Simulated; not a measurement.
# Structures of Bi₂S₃: which is lowest?

Plane-wave DFT with scalar-relativistic PAW potentials, cutoff 420 eV, Γ-centred meshes chosen by cell and gap, Gaussian smearing with energies taken to zero width. Every cell was relaxed (cell and atoms) in a run of its own, within the symmetry of its start. Functional: PBE.

Relaxed structures (starts from databases or built by putting these elements on another compound's sites):
A. R32, 5 atoms in the computed cell, a = 7.175 Å, c = 10.250 Å; sites (symmetry × multiplicity) Bi 3. × 6, S .2 × 9; start: built
B. Pn-3m, 10 atoms in the computed cell, a = 6.661 Å; sites (symmetry × multiplicity) Bi .-3m × 4, S -42.m × 6; start: built

Q: Rank them by energy. Could pressure change the order?

A:
| structure | group | E − E(lowest) (meV/atom) | V (Å³/atom) | gap on mesh (eV) |
| --- | --- | --- | --- | --- |
| A | R32 | 0.0 | 30.46 | 0.95 |
| B | Pn-3m | 194 | 29.56 | 0.00 |

A is lowest, 194 meV/atom under B. The two lowest differ in volume by under 3 %, too little for a first-order estimate of what pressure does to that pair (other pairs aren't weighed here); with rigid cells even 3 % in favour of the higher one would need about 34 GPa. Other structures may lie lower than all of these, and vibrations aren't counted.

Spin-orbit coupling is left out, which matters for the bands of heavy elements. For Tl, Pb and Bi spin-orbit coupling shifts energies too.

Of two timed runs behind this (PBE cell relaxation; inputs of 5 to 10 atoms), the shorter took 45 s of wall time and the longer 96 s, on one thread of Arm Neoverse V2 or Intel Xeon Platinum 8259CL (Skylake/Cascade Lake). Launch command: `dft run input.yaml --threads 1 --pin off --max-ram 2560MiB --backend cpu --events-out ev --progress --plain --runs-dir out`. The hosts were shared with other jobs. The program was a development build.
